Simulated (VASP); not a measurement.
**Y (an interface model): single point with LDA**

Y (an interface model):

```
CELL_PARAMETERS angstrom
3.53356 0.00000 0.00000
-1.76678 3.06015 0.00000
0.00000 0.00000 33.33102
ATOMIC_POSITIONS crystal
Y 0.00000 0.00000 0.00009
Y 0.33333 0.66667 0.08368
Y 0.00000 0.00000 0.16632
Y 0.33333 0.66667 0.24991
Y 0.66667 0.33333 0.33343
Y 0.00000 0.00000 0.41701
Y 0.66667 0.33333 0.49965
Y 0.00000 0.00000 0.58324
Y 0.33333 0.66667 0.66676
Y 0.66667 0.33333 0.75035
Y 0.33333 0.66667 0.83299
Y 0.66667 0.33333 0.91657
```

The cell was built by a generator and needn't be a form met in nature.

| Item | Value |
| --- | --- |
| Program | VASP 6.6.1 |
| Task | single point |
| Functional | LDA |
| Potentials or basis | VASP PAW LDA potentials, release 64 (Y_sv) |
| Cutoff | 520 eV |
| k mesh | 15 × 15 × 3 |
| Occupations | methfessel-paxton, width 0.1 eV |
| Spin | no spin polarisation |
| Dipole correction | no |
| Further INCAR settings | ALGO = Normal; EDIFF = 1e-07; NBANDS = 78 |

The pressure is -0.8 GPa, the largest force is 0.006 eV/Å and the band gap on the k mesh is none (metal or under the smearing width).

Forces in eV/Å, atoms in the order of the input:
```
Y    0.000  0.000  0.006
Y    0.000  0.000 -0.002
Y    0.000  0.000  0.002
Y    0.000  0.000 -0.006
Y    0.000  0.000  0.006
Y    0.000  0.000 -0.002
Y    0.000  0.000  0.002
Y    0.000  0.000 -0.006
Y    0.000  0.000  0.006
Y    0.000  0.000 -0.002
Y    0.000  0.000  0.002
Y    0.000  0.000 -0.006
```

Stress tensor (GPa, compression positive):
```
-1.20  0.00  0.00
 0.00 -1.20  0.00
 0.00  0.00  0.00
```

Levels at points of the mesh, in eV from the Fermi level:
```
           k point  band 62  band 63  band 64  band 65  band 66  band 67  band 68  band 69  band 70  band 71
(0.00, 0.00, 0.00)     0.75     0.89     0.94     1.01     1.01     1.24     1.40     1.40     1.57     1.57
```

It took 22 min on 4 MPI ranks on Intel(R) Xeon(R) Platinum 8375C CPU @ 2.90GHz (Ice Lake), with other jobs on the host, peak memory 1.3 GiB a rank.
